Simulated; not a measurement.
# Al2Se3: a trial structure relaxed

The task: take a trial cell of Al2Se3 to zero force and stress.

Method: DFT PBE, scalar-relativistic, plane waves, PAW.

### 1 The structure to begin with

It takes space group P6/mmm (No. 191, hexagonal). The conventional cell has a = 5.093 Å, b = 5.093 Å, c = 7.026 Å, α = 90.00°, β = 90.00°, γ = 120.00°. Al (site symmetry -6m2) is surrounded by 3 Al at 2.94 Å. Se (site symmetry -6m2) is surrounded by 6 Se at 2.94 Å. Se (site symmetry 6/mmm) has 6 Se at 2.94 Å as nearest neighbours.

As a file:

```cif
data_structure
_symmetry_space_group_name_H-M 'P6/mmm'
_symmetry_Int_Tables_number 191
_cell_length_a 5.0928
_cell_length_b 5.0928
_cell_length_c 7.0256
_cell_angle_alpha 90.000
_cell_angle_beta 90.000
_cell_angle_gamma 120.000
_cell_volume 157.81
loop_
_atom_site_label
_atom_site_type_symbol
_atom_site_symmetry_multiplicity
_atom_site_Wyckoff_symbol
_atom_site_fract_x
_atom_site_fract_y
_atom_site_fract_z
_atom_site_occupancy
Al1 Al 2 d 0.33333 0.66667 0.50000 1
Se1 Se 2 c 0.33333 0.66667 0.00000 1
Se2 Se 1 a 0.00000 0.00000 0.00000 1
```

A structure generator made this guess: random cell by space group and Wyckoff sites (P6/mmm, No. 191). Its size is a rough estimate.

### 2 Probe: one point on a coarse mesh

input.yaml reads:

```yaml
crystal:
  lattice:
    - [5.09279715, 0.0, 0.0]
    - [-2.54639857, 4.4104917, 0.0]
    - [0.0, 0.0, 7.02559077]
  atoms:
    - { symbol: Al, position: [0.33333333, 0.66666667, 0.5] }
    - { symbol: Al, position: [0.66666667, 0.33333333, 0.5] }
    - { symbol: Se, position: [0.33333333, 0.66666667, 0.0] }
    - { symbol: Se, position: [0.66666667, 0.33333333, 0.0] }
    - { symbol: Se, position: [0.0, 0.0, 0.0] }
basis:
  ecutwfc: 420
kpoints:
  mp_grid: { grid: [6, 6, 4] }
hamiltonian:
  xc: pbe
scf:
  occupations: { method: gaussian, width: 0.1 }
  lower_state_search: "off"
output:
  forces: true
  stress: true
  eigenvalues: true
```

On the command line:

```
$ dft run input.yaml --threads 1 --pin off --max-ram 2048MiB --backend cpu --events-out ev --progress --plain --runs-dir out
```

Further runs follow: rough relaxation on the coarse mesh; relaxation on the finer mesh.

What does the calculation give? Wanted: conventional cell; volume; energy over the elements; gap on the mesh.

As calculated:

| quantity | value |
| --- | --- |
| symmetry at the end (tolerance 0.05 Å) | space group P6/mmm (No. 191) |
| conventional cell | a = 4.928 Å, b = 4.928 Å, c = 5.562 Å, α = 90.00°, β = 90.00°, γ = 120.00° |
| volume | 23.40 Å³/atom |
| energy over the elements | +0.39 eV/atom |
| gap on the mesh | none (metal) |

**Reading.** The space group P6/mmm (No. 191) is kept, and the volume per atom shrinks by 25.9 % from the first guess. With a positive formation energy it can't be a ground state. No finished test with a distortion of lower symmetry is shown, so the end may be a saddle point. The final runs have no spin polarisation, so no magnetic state was tried and one may lie lower.

Wall-clock times with 5 atoms in the input, where recorded: PBE single point, 6.4 s; PBE cell relaxation (2 runs), 55 s to 1.8 min each. They ran on one thread of Arm Neoverse V1. Each time covers all that its run computed. The hosts were shared, and the program was a development build.
